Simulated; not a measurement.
Computed with DFT PBE, scalar-relativistic, plane waves, PAW. Settings: cutoff 420 eV, Γ-centred meshes spaced at most about 0.3 Å⁻¹, and about 0.25 Å⁻¹ or finer for metals (2π included), Gaussian smearing. No spin polarisation.

Temperature and zero-point effects are left out.

Two relaxed structures of Cu5SnO2:

A. Space group I4/mmm (No. 139), tetragonal, a = 3.792 Å, c = 15.341 Å. Cu on a site of symmetry 2mm is surrounded by 2 O at 1.97 Å, 4 Cu at 2.68 Å, 2 Cu at 2.93 Å and 2 Sn at 2.93 Å; Cu on a site of symmetry 4/mmm has 4 Sn at 2.68 Å and 8 Cu at 2.93 Å; around Sn lie 4 Cu at 2.68 Å, 2 O at 2.76 Å and 8 Cu at 2.93 Å; around O lie 4 Cu at 1.97 Å and 1 Sn at 2.76 Å.

B. Space group P6/mmm (No. 191), hexagonal, a = 4.342 Å, c = 6.166 Å. Cu on a site of symmetry 3m is surrounded by 1 O at 1.93 Å, 1 Cu at 2.30 Å, 3 Cu at 2.51 Å and 3 Cu at 2.76 Å; Cu on a site of symmetry 6/mmm has 12 Cu at 2.76 Å and 2 Sn at 3.08 Å; Sn has 6 O at 2.51 Å and 14 Cu at 3.08–3.17 Å; O has 2 Cu at 1.93 Å, 3 Sn at 2.51 Å and 3 O at 2.51 Å.

Task: Which form is favoured at zero pressure, and by what margin per atom?

Result: A is lower, by 18 meV/atom. A has space group I4/mmm (No. 139), 13.8 Å³/atom and no gap on its mesh; B has space group P6/mmm (No. 191), 12.6 Å³/atom and no gap. Counting Cu or Sn atoms around O (for each partner element, those within 1.25 times its shortest distance or 1.15 times the sum of covalent radii, where it is the nearest in units of that sum or under 1.3; a plus sign parts groups by distance over the sum of covalent radii), A has O 4 and B has O 2+3. The lower one is the more open, so pressure narrows the difference. Both come from invented guesses. The lowest form computed isn't among them: it has space group P-3m1 (No. 164), 14.1 Å³/atom and lies 88 meV/atom below the best shown.

For metals, differences of a few meV/atom aren't resolved. In I4/mmm, P6/mmm an odd number of electrons in the primitive cell allows no gap without spin; a larger cell or a magnetic state could open one. A magnetic state wasn't ruled out in cells without spin, among them I4/mmm, P6/mmm. No Hubbard U is applied to the 3d shell of Cu. Cells relaxed within their symmetry can be saddle points. Some structure types and database cells were kept out of the candidates from the start, so a known form may be missing.
